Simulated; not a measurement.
Two states of GdSb₂BrO₄

```xyz
8
Lattice="3.8187 0.0000 0.0000 0.0000 3.8187 0.0000 0.0000 0.0000 8.9905" Properties=species:S:1:pos:R:3 pbc="T T T"
O     1.9093    0.0000    7.6149
O     0.0000    1.9093    7.6149
O     1.9093    0.0000    1.3755
O     0.0000    1.9093    1.3755
Br    0.0000    0.0000    4.4952
Gd    0.0000    0.0000    0.0000
Sb    1.9093    1.9093    6.5316
Sb    1.9093    1.9093    2.4589
```

Level: PBE; 420 eV; 6×6×3 Γ-centred mesh; fermi-dirac occupations (width 0.1 eV); the program, fixed geometry.

State A: Gd6 up (collinear spin). State B: no moments (no spin polarisation).

Compare the two self-consistent states.

State A is lower by 991.7 meV an atom at zero smearing; in free energy at this smearing B lies +949.4 meV an atom from A.

```json
{"state": "A", "free energy (meV/atom)": "0.0", "largest moment in a small sphere (μB)": "6.81", "net moment (μB/cell)": "7.00", "gap on mesh (eV)": "0.81", "pressure (GPa)": "3.5", "largest force (eV/Å)": "0.78"}
{"state": "B", "free energy (meV/atom)": "949.4", "largest moment in a small sphere (μB)": "0.00", "net moment (μB/cell)": "0.00", "gap on mesh (eV)": "metal", "pressure (GPa)": "2.3", "largest force (eV/Å)": "0.67"}
```

Origin: a known structure type with other elements, at an estimated volume, so it need not be a known compound. Caveats: no spin-orbit coupling, which can shift this gap by tenths of an eV; f shells without a U or exact exchange are poorly placed; open f shell without moments; odd electron count without spin polarisation, so a magnetic state may lie lower.

Of two timed runs behind this (inputs of 8 atoms), the shorter took 48 s of wall time and the longer 67 s, on one thread (processor not recorded). The program was a development build.
